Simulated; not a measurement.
Computed with DFT PBE, scalar-relativistic, plane waves, PAW. Cutoff 420 eV, Γ-centred meshes of about 0.25 Å⁻¹ or finer for metals and 0.3 Å⁻¹ for insulators (2π included), Gaussian smearing. No spin polarisation.

This relaxed In6As cell comes from a structure search over trial cells.

```cif
data_structure
_symmetry_space_group_name_H-M 'R-3:H'
_symmetry_Int_Tables_number 148
_cell_length_a 6.3761
_cell_length_b 6.3761
_cell_length_c 16.3112
_cell_angle_alpha 90.000
_cell_angle_beta 90.000
_cell_angle_gamma 120.000
_cell_volume 574.29
loop_
_atom_site_label
_atom_site_type_symbol
_atom_site_symmetry_multiplicity
_atom_site_Wyckoff_symbol
_atom_site_fract_x
_atom_site_fract_y
_atom_site_fract_z
_atom_site_occupancy
In1 In 18 f 0.39347 0.38523 0.08870 1
As1 As 3 a 0.00000 0.00000 0.00000 1
```

Q: Is it a true minimum?

A: As far as tested, yes. The phonons at Γ show no imaginary mode. (Phonon run: 6×6×6 k mesh, Gaussian smearing of 0.10 eV.) After random moves of the atoms it relaxes back. Other q points weren't tested. The optical modes at Γ run from 18 to 136 cm⁻¹. In has 1 As at 2.87 Å and 5 In at 3.22–3.34 Å; around As lie 6 In at 2.87 Å.

Phonons of metals hang on the k mesh and the smearing.

Wall time of the runs, where recorded: PBE cell relaxation (7 atoms), 4 min on one thread; PBE phonon run, 7.3 min on 3 threads. They ran on Intel Xeon at 2.7 GHz. This isn't a like-for-like benchmark. The hosts were shared, and the program was a development build.
